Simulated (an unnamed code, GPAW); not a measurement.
# 1,4-phenylene between two Ir chains: relaxation, then transmission at several levels

How well does 1,4-phenylene between two Ir chains conduct once its atoms have relaxed, and how much do cheaper levels lose?

Main program and level: GPAW 26.7.0 and the unnamed code; unnamed-code plane waves; relaxation of the junction with the lead ends held; PAW set soft_1, in the first sound run; inputs show where later runs differ.

### 1. Set-up

The cell holds 26 atoms: 16 Ir, 6 C and 4 H. Its edges and angles: a = 10.798 Å, b = 9.000 Å, c = 41.510 Å, α = 90.0°, β = 90.0°, γ = 90.0°. Regions: left lead, 8 atoms (8 Ir); channel, 10 atoms (6 C and 4 H); right lead, 8 atoms (8 Ir). Vacuum lies along a and b. The structure is stacked along c, and the current runs across the ab planes.

### 2. Relaxing the atoms

Transmission follows bond lengths closely, so the atoms between the held lead ends are relaxed first, from a slightly shaken start that lets symmetry break.

The input, input.yaml:

```yaml
crystal:
  lattice:
    - [10.7981810228, 0.0, 0.0]
    - [0.0, 9.0, 0.0]
    - [0.0, 0.0, 41.5096518313]
  atoms:
    - { symbol: Ir, position: [0.5, 0.5, 0.0277044] }
    - { symbol: Ir, position: [0.5, 0.5, 0.0831132001] }
    - { symbol: Ir, position: [0.5, 0.5, 0.1385220002] }
    - { symbol: Ir, position: [0.5, 0.5, 0.1939308003] }
    - { symbol: Ir, position: [0.5, 0.5, 0.2493396004] }
    - { symbol: Ir, position: [0.5, 0.5, 0.3047484005] }
    - { symbol: Ir, position: [0.4946516978, 0.4899373492, 0.3609915582] }
    - { symbol: Ir, position: [0.5043417921, 0.5044317246, 0.4152555241] }
    - { symbol: C, position: [0.4997975013, 0.4990281918, 0.4673864131] }
    - { symbol: H, position: [0.7014459215, 0.5001945974, 0.4706204655] }
    - { symbol: H, position: [0.3047558894, 0.5012483848, 0.4693241595] }
    - { symbol: C, position: [0.6116587014, 0.4985778295, 0.4820483106] }
    - { symbol: C, position: [0.3824496161, 0.5004957155, 0.4824432539] }
    - { symbol: C, position: [0.6130175869, 0.4973326332, 0.5173815911] }
    - { symbol: C, position: [0.3905924639, 0.501274237, 0.5159344877] }
    - { symbol: H, position: [0.6933522803, 0.5071395272, 0.5298526795] }
    - { symbol: H, position: [0.3066699914, 0.4992080168, 0.5290391389] }
    - { symbol: C, position: [0.5000106125, 0.4958889041, 0.5336363774] }
    - { symbol: Ir, position: [0.504572699, 0.503004253, 0.5866751429] }
    - { symbol: Ir, position: [0.5010303071, 0.5011609938, 0.6391903358] }
    - { symbol: Ir, position: [0.5, 0.5, 0.6952515995] }
    - { symbol: Ir, position: [0.5, 0.5, 0.7506603996] }
    - { symbol: Ir, position: [0.5, 0.5, 0.8060691997] }
    - { symbol: Ir, position: [0.5, 0.5, 0.8614779998] }
    - { symbol: Ir, position: [0.5, 0.5, 0.9168867999] }
    - { symbol: Ir, position: [0.5, 0.5, 0.9722956] }
kpoints:
  mp_grid: { grid: [1, 1, 2] }
hamiltonian:
  xc: pbe
  pseudopotentials: { kind: paw, paw: { folder: soft_1 } }
scf:
  occupations: { method: fermi_dirac, width: 0.1 }
relax:
  f_tol: 0.03
  max_steps: 80
  constraints: [{ sites: [0, 1, 2, 3, 4, 5, 20, 21, 22, 23, 24, 25] }]
```

Started as:

```console
> dft run input.yaml --threads 4 --pin off --max-ram 8192MiB --backend cpu --events-out ev --progress --plain --runs-dir out
```

Numbers of over 12 decimals in the logs are rounded to 6 here.

The log of the run:

```text
Engine: dft, aarch64-unknown-linux-gnu
Pseudopotentials: kind: paw
Pseudopotential: Ir, paw, valence charge 17, recommended cutoff 420 eV (normal), soft_1/Ir.paw
Pseudopotential: C, paw, valence charge 4, recommended cutoff 420 eV (normal), soft_1/C.paw
Pseudopotential: H, paw, valence charge 1, recommended cutoff 420 eV (normal), soft_1/H.paw
Functional definition: PBE
  parameter kappa = 0.804
  parameter beta = 0.066725
  exchange = pbe_x(kappa = kappa, mu = beta*pi^2/3)
  correlation = pbe_c(beta = beta)
Crystal: 26 atoms, lattice volume = 4034.059 Å³
Basis set: ecut = 420 eV, 78757 PW (Γ), exchange–correlation on 150×128×576 points (8 copies of the dense FFT grid, shifted against one another)
Bands: 180, of which v1, the nominal top of the filled ones, is band 150 counted from 1 (149 counted from 0)
Symmetry: 1 space group operations
Space group: P1 (ITA 1), of the structure as read, at distance tolerance 1.6e-4 Å
k-points: 2
Non-local potential: Ir, projectors of the file, l = 0: 3, l = 1: 2, l = 2: 2, l = 3: 1
Non-local potential: C, projectors of the file, l = 0: 2, l = 1: 2, l = 2: 1
Non-local potential: H, projectors of the file, l = 0: 2, l = 1: 1
PAW form: soft (Blöchl's): semilocal exchange-correlation on the pseudo side does not see the compensation charge
PAW one-centre angular grid: Ir, 590 points (default); XC on 64 Gauss nodes
PAW one-centre angular grid: C, 110 points (default); XC on 64 Gauss nodes
PAW one-centre angular grid: H, 110 points (default); XC on 64 Gauss nodes
Initial density: superposition of atomic densities (neutral atoms: chi_scale 0, normalization atom)
Initial wavefunctions: pseudopotential atomic-orbital guess
Functional: x = pbe(κ = 0.804, μ = 0.219515), c = pbe(β = 0.066725)
SCF iter   1: F=—  HF=-192504.762938 eV  |F-HF|=—  |Δ(HF+E_count)|=         —  Δρ=2.76e-2  dr2=3.32e1  ethr=3.10e-3  ⟨swp⟩=7.0  Hψ=1392  notcnv=0
preconditioner: auto → LDOS  [metal: Δε(μ)=0.083 eV  Ē_g=4.551 eV  σ=0.100 eV  W_gap=0.20  n_scr=376 (ndim 8)  ℏωp=7.5 eV  f_vac=0.770  D(μ)=48.27/eV (n_scr^D=210)  β→1.0]
SCF iter   2: F=—  HF=-192497.126864 eV  |F-HF|=—  |Δ(HF+E_count)|=    7.64e0  Δρ=1.52e-2  dr2=1.50e1  ethr=3.10e-3  ⟨swp⟩=4.0  Hψ=890  notcnv=0  defer=4
SCF iter   3: F=—  HF=-192494.481525 eV  |F-HF|=—  |Δ(HF+E_count)|=    2.65e0  Δρ=3.53e-3  dr2=8.58e-1  ethr=3.10e-3  ⟨swp⟩=3.5  Hψ=846  notcnv=0  defer=5
SCF iter   4: F=—  HF=-192494.386482 eV  |F-HF|=—  |Δ(HF+E_count)|=   9.50e-2  Δρ=1.62e-3  dr2=1.69e-1  ethr=2.86e-4  ⟨swp⟩=2.0  Hψ=637  notcnv=0  defer=5
SCF iter   5: F=—  HF=-192494.365272 eV  |F-HF|=—  |Δ(HF+E_count)|=   2.12e-2  Δρ=6.79e-4  dr2=4.39e-2  ethr=5.62e-5  ⟨swp⟩=2.0  Hψ=601  notcnv=0  defer=5
SCF iter   6: F=—  HF=-192494.363169 eV  |F-HF|=—  |Δ(HF+E_count)|=   2.10e-3  Δρ=3.05e-4  dr2=1.28e-2  ethr=1.46e-5  ⟨swp⟩=2.0  Hψ=432  notcnv=0  defer=5
SCF iter   7: F=—  HF=-192494.363397 eV  |F-HF|=—  |Δ(HF+E_count)|=   2.28e-4  Δρ=1.83e-4  dr2=2.04e-3  ethr=4.27e-6  ⟨swp⟩=2.0  Hψ=401  notcnv=0  defer=5
SCF iter   8: F=—  HF=-192494.363280 eV  |F-HF|=—  |Δ(HF+E_count)|=   1.18e-4  Δρ=8.79e-5  dr2=6.15e-4  ethr=6.81e-7  ⟨swp⟩=2.0  Hψ=468  notcnv=0  defer=5
SCF iter   9: F=—  HF=-192494.363281 eV  |F-HF|=—  |Δ(HF+E_count)|=   1.17e-6  Δρ=5.97e-5  dr2=3.49e-4  ethr=2.05e-7  ⟨swp⟩=1.5  Hψ=356  notcnv=0  defer=5
SCF iter  10: F=—  HF=-192494.363280 eV  |F-HF|=—  |Δ(HF+E_count)|=   7.70e-7  Δρ=3.01e-5  dr2=1.04e-4  ethr=1.16e-7  ⟨swp⟩=1.0  Hψ=355  notcnv=0  defer=5
SCF iter  11: F=-192494.363272 eV  HF=-192494.363277 eV  |F-HF|=5.16e-6  |Δ(HF+E_count)|=   2.84e-6  Δρ=9.96e-6  dr2=7.75e-6  ethr=7.50e-9  ⟨swp⟩=3.0  Hψ=1212  notcnv=0
SCF 1 converged in 11 iterations: F = -192494.363272 eV  dr2 = 7.75e-6
  greatest PAW one-centre occupation: 1.000 electrons in one spin orbital (limit 2), on the Ir atom at site 19 (counted from 0), in its partial waves of l = 0
relax step   1: F+E_penalty+E_count = -192494.36327191 eV  Δ(F+E_penalty+E_count) = +0.000e0 eV  max|allowed force component| = 4.883e0 eV/Å  Δτ_max = 0.0000 Å  (11 SCF iters, dr2 threshold 2.25e-5 eV, accepted)
Initial density: handed on by an earlier stage of this run
Initial wavefunctions: those handed on with the density
iter 1 solved again at ethr=9.89e-4 eV; its pass at ethr=3.10e-3 eV (dr2=2.97e0 eV) is discarded
SCF iter   1: F=—  HF=-192495.160690 eV  |F-HF|=—  |Δ(HF+E_count)|=         —  Δρ=4.49e-3  dr2=3.14e0  ethr=9.89e-4  ⟨swp⟩=1.0  Hψ=1142  notcnv=0  defer=5
preconditioner: auto → LDOS  [metal: Δε(μ)=0.020 eV  Ē_g=4.484 eV  σ=0.100 eV  W_gap=0.05  n_scr=376 (ndim 8)  ℏωp=7.7 eV  f_vac=0.788  D(μ)=57.97/eV (n_scr^D=288)  β→1.0]
SCF iter   2: F=—  HF=-192495.108503 eV  |F-HF|=—  |Δ(HF+E_count)|=   5.22e-2  Δρ=2.10e-3  dr2=2.56e-1  ethr=9.89e-4  ⟨swp⟩=2.0  Hψ=576  notcnv=0  defer=5
SCF iter   3: F=—  HF=-192495.064526 eV  |F-HF|=—  |Δ(HF+E_count)|=   4.40e-2  Δρ=1.12e-3  dr2=1.01e-1  ethr=8.53e-5  ⟨swp⟩=2.0  Hψ=660  notcnv=0  defer=5
SCF iter   4: F=—  HF=-192495.047973 eV  |F-HF|=—  |Δ(HF+E_count)|=   1.66e-2  Δρ=3.42e-4  dr2=1.55e-2  ethr=3.36e-5  ⟨swp⟩=2.5  Hψ=580  notcnv=0  defer=5
SCF iter   5: F=—  HF=-192495.047690 eV  |F-HF|=—  |Δ(HF+E_count)|=   2.84e-4  Δρ=1.17e-4  dr2=1.41e-3  ethr=5.17e-6  ⟨swp⟩=1.5  Hψ=361  notcnv=0  defer=5
SCF iter   6: F=—  HF=-192495.047690 eV  |F-HF|=—  |Δ(HF+E_count)|=   3.10e-8  Δρ=6.31e-5  dr2=4.66e-4  ethr=4.69e-7  ⟨swp⟩=2.0  Hψ=510  notcnv=0  defer=5
SCF iter   7: F=-192495.047642 eV  HF=-192495.047708 eV  |F-HF|=6.65e-5  |Δ(HF+E_count)|=   1.88e-5  Δρ=3.08e-5  dr2=8.41e-5  ethr=3.33e-8  ⟨swp⟩=3.0  Hψ=1202  notcnv=0
SCF 2 converged in 7 iterations: F = -192495.047642 eV  dr2 = 8.41e-5
relax step   2: F+E_penalty+E_count = -192495.04764194 eV  Δ(F+E_penalty+E_count) = -6.844e-1 eV  max|allowed force component| = 2.101e0 eV/Å  Δτ_max = 0.1020 Å  (7 SCF iters, dr2 threshold 1.00e-4 eV, accepted)
iter 1 solved again at ethr=1.63e-4 eV; its pass at ethr=3.10e-3 eV (dr2=4.90e-1 eV) is discarded
SCF iter   1: F=—  HF=-192495.372984 eV  |F-HF|=—  |Δ(HF+E_count)|=         —  Δρ=4.22e-3  dr2=7.20e-1  ethr=1.63e-4  ⟨swp⟩=2.0  Hψ=1213  notcnv=0  defer=7
eigensolver tolerance schedule calibrated: the retry pair's looser diagonalisation under-reported the residual by θ = 0.32 (0.25/decade); ethr = c·dr2/N_el runs at the constant in force after the calibration composes with the one it found (an armed cap, an earlier calibration), c = 1.6e-2
preconditioner: auto → LDOS  [metal: Δε(μ)=0.045 eV  Ē_g=4.512 eV  σ=0.100 eV  W_gap=0.11  n_scr=376 (ndim 8)  ℏωp=7.7 eV  f_vac=0.788  D(μ)=55.90/eV (n_scr^D=284)  β→1.0]
[...]
relax step   5: F+E_penalty+E_count = -192495.56416111 eV  Δ(F+E_penalty+E_count) = -7.580e-2 eV  max|allowed force component| = 4.337e-1 eV/Å  Δτ_max = 0.1903 Å  (8 SCF iters, dr2 threshold 5.45e-5 eV, accepted)
relax step   6: F+E_penalty+E_count = -192495.62821102 eV  Δ(F+E_penalty+E_count) = -6.405e-2 eV  max|allowed force component| = 2.586e-1 eV/Å  Δτ_max = 0.2000 Å  (8 SCF iters, dr2 threshold 5.98e-5 eV, accepted)
relax step   7: F+E_penalty+E_count = -192495.71381049 eV  Δ(F+E_penalty+E_count) = -8.560e-2 eV  max|allowed force component| = 5.241e-1 eV/Å  Δτ_max = 0.1914 Å  (8 SCF iters, dr2 threshold 2.38e-5 eV, accepted)
relax step   8: F+E_penalty+E_count = -192495.67979232 eV  Δ(F+E_penalty+E_count) = +3.402e-2 eV  max|allowed force component| = 9.238e-1 eV/Å  Δτ_max = 0.1953 Å  (7 SCF iters, dr2 threshold 9.76e-5 eV, rejected (line search))
relax step   9: F+E_penalty+E_count = -192495.78098204 eV  Δ(F+E_penalty+E_count) = -6.717e-2 eV  max|allowed force component| = 2.649e-1 eV/Å  Δτ_max = 0.0977 Å  (12 SCF iters, accepted)
relax step  10: F+E_penalty+E_count = -192495.81609533 eV  Δ(F+E_penalty+E_count) = -3.511e-2 eV  max|allowed force component| = 8.863e-2 eV/Å  Δτ_max = 0.1000 Å  (7 SCF iters, dr2 threshold 1.79e-5 eV, accepted)
relax step  11: F+E_penalty+E_count = -192495.83132395 eV  Δ(F+E_penalty+E_count) = -1.523e-2 eV  max|allowed force component| = 1.452e-1 eV/Å  Δτ_max = 0.1500 Å  (11 SCF iters, accepted)
relax step  12: F+E_penalty+E_count = -192495.82543371 eV  Δ(F+E_penalty+E_count) = +5.890e-3 eV  max|allowed force component| = 2.855e-1 eV/Å  Δτ_max = 0.1003 Å  (8 SCF iters, dr2 threshold 2.36e-6 eV, rejected (line search))
relax step  13: F+E_penalty+E_count = -192495.83620692 eV  Δ(F+E_penalty+E_count) = -4.883e-3 eV  max|allowed force component| = 4.278e-2 eV/Å  Δτ_max = 0.0502 Å  (10 SCF iters, accepted)
relax step  14: F+E_penalty+E_count = -192495.83765629 eV  Δ(F+E_penalty+E_count) = -1.449e-3 eV  max|allowed force component| = 5.942e-2 eV/Å  Δτ_max = 0.0535 Å  (10 SCF iters, accepted)
relax step  15: F+E_penalty+E_count = -192495.83797869 eV  Δ(F+E_penalty+E_count) = -3.224e-4 eV  max|allowed force component| = 6.672e-2 eV/Å  Δτ_max = 0.0424 Å  (9 SCF iters, accepted)
relax step  16: F+E_penalty+E_count = -192495.83859655 eV  Δ(F+E_penalty+E_count) = -6.179e-4 eV  max|allowed force component| = 2.349e-2 eV/Å  Δτ_max = 0.0156 Å  (6 SCF iters, dr2 threshold 4.45e-6 eV, accepted)
iter 1 solved again at ethr=4.06e-10 eV; its pass at ethr=3.10e-3 eV (dr2=1.22e-6 eV) is discarded
SCF iter   1: F=—  HF=-192495.838659 eV  |F-HF|=—  |Δ(HF+E_count)|=         —  Δρ=3.68e-6  dr2=1.22e-6  ethr=4.06e-10  ⟨swp⟩=2.0  Hψ=849  notcnv=0  defer=7
preconditioner: auto → LDOS  [metal: Δε(μ)=0.026 eV  Ē_g=4.438 eV  σ=0.100 eV  W_gap=0.06  n_scr=376 (ndim 8)  ℏωp=7.7 eV  f_vac=0.786  D(μ)=54.80/eV (n_scr^D=272)  β→1.0]
SCF iter   2: F=—  HF=-192495.838598 eV  |F-HF|=—  |Δ(HF+E_count)|=   6.18e-5  Δρ=2.66e-6  dr2=4.22e-7  ethr=4.06e-10  ⟨swp⟩=3.0  Hψ=515  notcnv=0  defer=7
SCF iter   3: F=—  HF=-192495.838598 eV  |F-HF|=—  |Δ(HF+E_count)|=   1.48e-8  Δρ=1.85e-6  dr2=2.22e-7  ethr=1.41e-10  ⟨swp⟩=2.0  Hψ=529  notcnv=0  defer=7
SCF iter   4: F=-192495.838598 eV  HF=-192495.838598 eV  |F-HF|=5.09e-9  |Δ(HF+E_count)|=   7.16e-9  Δρ=3.68e-7  dr2=7.56e-9  ethr=3.33e-11  ⟨swp⟩=3.0  Hψ=1188  notcnv=0
SCF 17 converged in 4 iterations: F = -192495.838598 eV  dr2 = 7.56e-9
relax step  17: F+E_penalty+E_count = -192495.83859756 eV  Δ(F+E_penalty+E_count) = -1.010e-6 eV  max|allowed force component| = 2.346e-2 eV/Å  Δτ_max = 0.0000 Å  (4 SCF iters, accepted)
SCF converged after 4 iterations
Free energy (F): -192495.838598 eV
Harris-Foulkes:  -192495.838598 eV  (|F-HF|=5.09e-9)
Internal energy: -192494.114772 eV  (E = F + TS)
E sigma→0 (E₀):  -192494.976685 eV
Entropy (-TS):   -1.723826 eV (-66.301 meV/atom)
Fermi energy:    -3.777316 eV
--- Per-component energies (eV) ---
  E_band       = -9166.945230
  E_kinetic    = 9167.676490
  E_local      = -95086.691379  (includes V_loc(G=0)·N_el)
  E_nonlocal   = 3225.578849
  E_hartree    = 41242.268881
  E_xc         = -3926.035697
  E_vxc        = -4393.368284  (∫ρ·V_xc dr)
  E_paw        = -148859.895484  (= ΣΔE_a)
  E_vpaw       = -4564.680417  (= ΣTr[D̂ρ^β])
  E_aug_tail   = 0.001540  (compensation charges beyond the density's cutoff)
  E_ewald      = 1742.982029
  E_smearing   = -1.723826  (= −TS)
  E_closure    = -0.000000  (closes the sum)
  Σ components = -192495.838598   (vs F -192495.838598, Δ=0.00e0)
--- Forces (eV/Å), atoms counted from 1 ---
  atom   1  Ir    -0.00002227     0.00005004     0.00834949
  atom   2  Ir    -0.01322731     0.00039716    -0.00607533
  atom   3  Ir     0.03477461     0.00086746    -0.07085571
  atom   4  Ir    -0.03423382    -0.00106224     0.14290137
  atom   5  Ir    -0.26824028    -0.00706783     0.25501517
  atom   6  Ir     0.28293088     0.00429782     1.49536898
  atom   7  Ir     0.00111300    -0.00182187     0.00418684
  atom   8  Ir     0.00135832     0.00373293    -0.00806794
  atom   9  C     -0.00122373    -0.00238651    -0.00745403
  atom  10  H     -0.00030116    -0.00054756     0.00289847
  atom  11  H     -0.00380174    -0.00221306    -0.00017193
  atom  12  C      0.00449472     0.00146669     0.00445037
  atom  13  C     -0.00299174     0.00489775     0.00601759
  atom  14  C      0.00074039     0.00167651    -0.01334058
  atom  15  C     -0.00762536     0.00044073    -0.00548173
  atom  16  H     -0.00410888     0.00108988    -0.00092455
  atom  17  H     -0.00470372     0.00038412    -0.00222493
  atom  18  C      0.00339847    -0.00319161    -0.00447993
  atom  19  Ir     0.02346249     0.00015377     0.01181813
  atom  20  Ir    -0.01608777     0.00018237     0.00781702
  atom  21  Ir     0.28372023     0.01274031    -1.49176575
  atom  22  Ir    -0.26692837    -0.01312891    -0.25312794
  atom  23  Ir    -0.03427001    -0.00123844    -0.14301439
  atom  24  Ir     0.03493342     0.00151838     0.07003078
  atom  25  Ir    -0.01322799    -0.00128370     0.00660670
  atom  26  Ir     0.00008713     0.00003104    -0.00846176
  max |Σ_I F_I| component: 1.95e-5 eV/Å
--- Relaxed structure (17 steps of the walk, 15 accepted, 0 SCFs on fresh bases) ---
  F+E_penalty+E_count = -192495.83859756 eV   max|allowed force component| = 2.346e-2 eV/Å
  atoms:
    - { symbol: Ir, position: [0.5, 0.5, 0.0277044] }
    - { symbol: Ir, position: [0.5, 0.5, 0.0831132001] }
    - { symbol: Ir, position: [0.5, 0.5, 0.1385220002] }
    - { symbol: Ir, position: [0.5, 0.5, 0.1939308003] }
    - { symbol: Ir, position: [0.5, 0.5, 0.2493396004] }
    - { symbol: Ir, position: [0.5, 0.5, 0.3047484005] }
    - { symbol: Ir, position: [0.441045, 0.498042, 0.361287] }
    - { symbol: Ir, position: [0.518295, 0.499510, 0.414018] }
    - { symbol: C, position: [0.479948, 0.498454, 0.463875] }
    - { symbol: H, position: [0.681295, 0.505837, 0.471390] }
    - { symbol: H, position: [0.279971, 0.491107, 0.471029] }
    - { symbol: C, position: [0.590365, 0.502471, 0.483002] }
    - { symbol: C, position: [0.369861, 0.494344, 0.483035] }
    - { symbol: C, position: [0.590277, 0.502449, 0.517103] }
    - { symbol: C, position: [0.369760, 0.494307, 0.516958] }
    - { symbol: H, position: [0.681166, 0.505733, 0.528741] }
    - { symbol: H, position: [0.279816, 0.490926, 0.528936] }
    - { symbol: C, position: [0.479695, 0.498458, 0.536170] }
    - { symbol: Ir, position: [0.517937, 0.500476, 0.585970] }
    - { symbol: Ir, position: [0.441173, 0.496597, 0.638711] }
    - { symbol: Ir, position: [0.5, 0.5, 0.695252] }
    - { symbol: Ir, position: [0.5, 0.5, 0.750660] }
    - { symbol: Ir, position: [0.5, 0.5, 0.806069] }
    - { symbol: Ir, position: [0.5, 0.5, 0.861478] }
    - { symbol: Ir, position: [0.5, 0.5, 0.9168867999] }
    - { symbol: Ir, position: [0.5, 0.5, 0.9722956] }
```

It took 8.2 min on 4 threads of Arm Neoverse V1, shared host; peak memory 6.2 GiB.

Relaxation path:

```
step  energy less that of the first step (eV)  largest force component (eV/Å)
   1                                   0.0000                          4.8830
   2                                  -0.6844                          2.1006
   3                                  -0.9453                          0.9328
   4                                  -1.1251                          0.5260
   5                                  -1.2009                          0.4337
   6                                  -1.2649                          0.2586
   7                                  -1.3505                          0.5241
   8                                  -1.3165                          0.9238
   9                                  -1.4177                          0.2649
  10                                  -1.4528                          0.0886
  11                                  -1.4681                          0.1452
  12                                  -1.4622                          0.2855
  13                                  -1.4729                          0.0428
  14                                  -1.4744                          0.0594
  15                                  -1.4747                          0.0667
  16                                  -1.4753                          0.0235
  17                                  -1.4753                          0.0235
```

Relaxation steps 8, 12 were tried and not accepted.

The atoms that moved most (Å):

```
atom      dx      dy      dz  length
Ir20  -0.646  -0.041  -0.020   0.648
 Ir7  -0.579   0.073   0.012   0.584
 H17  -0.290  -0.075  -0.004   0.299
 H11  -0.268  -0.091   0.071   0.291
  C9  -0.214  -0.005  -0.146   0.259
 C14  -0.246   0.046  -0.012   0.250
 C18  -0.219   0.023   0.105   0.244
 C15  -0.225  -0.063   0.042   0.237
```

Final coordinates:

```cif
data_structure
_symmetry_space_group_name_H-M 'P 1'
_symmetry_Int_Tables_number 1
_cell_length_a 10.7982
_cell_length_b 9.0000
_cell_length_c 41.5097
_cell_angle_alpha 90.000
_cell_angle_beta 90.000
_cell_angle_gamma 90.000
_cell_volume 4034.06
loop_
_atom_site_label
_atom_site_type_symbol
_atom_site_fract_x
_atom_site_fract_y
_atom_site_fract_z
_atom_site_occupancy
Ir1 Ir 0.50000 0.50000 0.02770 1
Ir2 Ir 0.50000 0.50000 0.08311 1
Ir3 Ir 0.50000 0.50000 0.13852 1
Ir4 Ir 0.50000 0.50000 0.19393 1
Ir5 Ir 0.50000 0.50000 0.24934 1
Ir6 Ir 0.50000 0.50000 0.30475 1
Ir7 Ir 0.44105 0.49804 0.36129 1
Ir8 Ir 0.51830 0.49951 0.41402 1
C9 C 0.47995 0.49845 0.46388 1
H10 H 0.68129 0.50584 0.47139 1
H11 H 0.27997 0.49111 0.47103 1
C12 C 0.59037 0.50247 0.48300 1
C13 C 0.36986 0.49434 0.48303 1
C14 C 0.59028 0.50245 0.51710 1
C15 C 0.36976 0.49431 0.51696 1
H16 H 0.68117 0.50573 0.52874 1
H17 H 0.27982 0.49093 0.52894 1
C18 C 0.47969 0.49846 0.53617 1
Ir19 Ir 0.51794 0.50048 0.58597 1
Ir20 Ir 0.44117 0.49660 0.63871 1
Ir21 Ir 0.50000 0.50000 0.69525 1
Ir22 Ir 0.50000 0.50000 0.75066 1
Ir23 Ir 0.50000 0.50000 0.80607 1
Ir24 Ir 0.50000 0.50000 0.86148 1
Ir25 Ir 0.50000 0.50000 0.91689 1
Ir26 Ir 0.50000 0.50000 0.97230 1
```

This step gave:

```
free energy         : -192495.8386 eV
smearing term TS    : 1.724 eV
symmetry operations : 1
```

The relaxation lowered the energy of the cell by 1.48 eV.

[end of part 1 of 4]

[Logs are printed without paths, hosts, clocks, repeated set-up lines and the standing remarks that a program may print on its own settings, such as how far it seeks lower states.]

[Hosts, paths, dates, database ids (printed as entryN), source tags and the programs' standing remarks are cut or masked in the printed files.]
